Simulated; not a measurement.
**How the functional changes HfPt (CsCl-type start)**

The compound was started in one structure type and brought to zero pressure at each level (plane-wave PAW code unnamed, Gaussian smearing of 0.05 eV, scalar-relativistic unless SOC, spin–orbit coupling, is named).

Whether the compound forms in this structure isn't claimed.

The cell at PBE (neighbours within 15 % of each site's shortest distance, so a longer bond may be listed from one end only): The structure is cubic, space group Pm-3m (No. 221). The conventional cell has a = 3.334 Å, b = 3.334 Å, c = 3.334 Å, α = 90.00°, β = 90.00°, γ = 90.00°. Around Hf (site symmetry m-3m) lie 8 Pt at 2.89 Å. Pt (site symmetry m-3m) has 8 Hf at 2.89 Å as nearest neighbours.

| level | cutoff (eV) | k-mesh | final group | a (Å) | V (Å³/atom) | gap (eV) | B0 (GPa) | E_f (eV/atom) |
| --- | --- | --- | --- | --- | --- | --- | --- | --- |
| PBE | 420 | 10×10×10 | Pm-3m | 3.334 | 18.52 | metal | 181 | -0.95 |
| r²SCAN | 500 | 10×10×10 | Pm-3m | 3.313 | 18.18 | metal | 194 | -1.01 |

Volumes against PBE: r²SCAN −1.8 %. The formation energy spans 0.06 eV/atom over the functionals (r²SCAN lowest, PBE highest); the spread holds the functional's effect on the elements as well as on the compound.

The heavy elements are treated without spin–orbit coupling. All functionals run on datasets generated with PBE. E_f is the formation energy from the elements run alike, at 0 K, without zero-point energy; it is good to about 0.01 eV/atom as a calculation.

All runs used the PAW datasets of the set soft_2.

Wall time of the runs with 2 atoms in the input, where recorded: PBE single point (8 runs), 1.2 to 8.9 s each on 2 threads of Arm Neoverse V2; r2SCAN single point (6 runs), 3.3 to 19 s each on 2 threads of Arm Neoverse V1. Launch command: `dft run input.yaml --threads 2 --pin off --max-ram 2662MiB --backend cpu --events-out ev --progress --plain --runs-dir out`. This isn't a like-for-like benchmark. The hosts were shared, and the program was a development build.
